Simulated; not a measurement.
Level of theory: DFT, r²SCAN, scalar-relativistic, no spin polarisation; plane waves to 500 eV with PAW datasets, 10×10×10 k-mesh, Gaussian smearing of 0.05 eV; PAW files: the program's generated set soft_2.

The calculation on LaX2Si2, where X is one element, gave:

```yaml
Space_group: I4/mmm (No. 139)
Conventional_cell: a = 4.294 Å, b = 4.294 Å, c = 9.963 Å, α = 90.00°, β = 90.00°, γ = 90.00°
Volume: 18.37 Å³/atom
Band_gap: zero (metallic)
Density_of_states_at_the_Fermi_level: 0.58 states/(eV·atom)
Bader_charges: La 1.62; X -1.23; Si 0.42 e
f_electrons_orthogonalised_atomic_orbitals: La 0.19
Formation_energy_from_the_elements_0_K_uncorrected: -1.09 eV/atom
Bulk_modulus_Birch–Murnaghan: 138 GPa
```

Sites: La on 2a, X on 4d, Si on 4e.

Task: Which element is X?
A. Pt
B. Hg
C. Ir
D. Au

Result: A. X is Pt, so the compound is LaPt2Si2.

The start was a prototype's sites filled with these elements; the Crystallography Open Database holds the compound in this structure.

For elements this heavy, spin–orbit coupling would shift levels and gaps; it isn't included here. The cell is a metal with an odd number of electrons, and spin polarisation wasn't tried.

Wall time of the runs with 5 atoms in the input, where recorded: r2SCAN fixed-volume relaxation (5 runs), 26 to 39 s each; r2SCAN single point, 40 s. They ran on 4 threads of Intel Xeon Platinum 8488C (Sapphire Rapids). The times give a sense of scale, and aren't a controlled comparison. The hosts were shared, so the times are rough. The program was a development build.
